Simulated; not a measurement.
**Mo2C3 polymorphs, one row open**

The calculation used DFT PBE, scalar-relativistic, plane waves, PAW. Settings: cutoff 420 eV, Γ-centred meshes spaced at most about 0.3 Å⁻¹, and about 0.25 Å⁻¹ or finer for metals (2π included), Gaussian smearing. No spin polarisation.

All energies are static (0 K, no zero-point motion). Rows are sorted by volume; energies count from the lowest form computed. Coordination counts C atoms around Mo (those within 1.25 times the shortest such distance or 1.15 times the sum of covalent radii; a plus sign parts nearer from farther groups). The table shows 6 of 8 forms computed.

```tsv
row	form	source	atoms	coordination	V (Å³/atom)	gap on mesh (eV)	ΔE (meV/atom)
1	P-3m1	invented	5	Mo 4+3	9.4	0	0
2	P-62m	invented	5	Mo 6	9.8	0	470
3	corundum type, R-3c	invented	10	Mo 6	11.7	0	466
4	R-3m	invented	5	Mo 3+3	13.6	0.20	403
5	P4/mmm	invented	5	Mo 4	14.2	0	320
6	Amm2	invented	5	Mo 4	14.3	0	?
```

The cell of row 6:

```yaml
crystal:
  lattice:
    - [5.42109, 0.00000, 0.00000]
    - [0.00000, 2.53940, 2.59290]
    - [0.00000, -2.53940, 2.59290]
  atoms:
    - { symbol: Mo, position: [0.00000, 0.02871, 0.49248] }
    - { symbol: Mo, position: [0.00000, 0.49248, 0.02871] }
    - { symbol: C, position: [0.25750, 0.99304, 0.99304] }
    - { symbol: C, position: [0.74250, 0.99304, 0.99304] }
    - { symbol: C, position: [0.50000, 0.99286, 0.99286] }
```

Q: Estimate the missing energy, and say where the row ranks.

A: 0.32 eV/atom, which puts it above row 1 and level, within the accuracy, with row 5. Counting C atoms around Mo, row 6 has Mo 4 and the lowest form (row 1) has Mo 4+3. Row 6 holds C–C units of three or more atoms (shortest 1.31 Å); the lowest form (row 1) holds C–C nets (shortest 1.63 Å).

An observed structure of this formula, if there is one, may be missing.

The k mesh leaves some 4 meV/atom of noise in the energy of each metallic cell. Weakly bound directions are ill-defined at this level, which has no dispersion term (R-3m), and this can change margins and order among such cells. Kohn–Sham gaps at this level usually fall short of measured ones. Cells relaxed within their symmetry can be saddle points. Some candidate types were left out of the draw beforehand, so a known form may be missing.

The ordering follows neither density nor Mo coordination alone: the densest form is lowest, yet the two six-coordinate forms lie highest, above the more open four-coordinate ones. Carbon bonding is the probable reason. With more carbon than metal, isolated carbide ions as in an ideal corundum arrangement would formally require Mo(VI), an unrealistic charge separation for so covalent a carbide. C–C bonds relieve that demand. In P-3m1 the net is stretched well beyond a normal single bond, which suggests that much of its advantage comes from dense Mo–C bonding.

The Amm2 cell contains linear C3 units with short, cumulene-like bonds, bridging layers in which the Mo atoms are drawn into pairs. Its volume and energy nearly match those of P4/mmm, so it is probably a distorted variant of that structure, with the pairing gaining little energy. The ranking doesn't show that any of these forms would resist decomposition into a carbon-poorer molybdenum carbide and graphite.
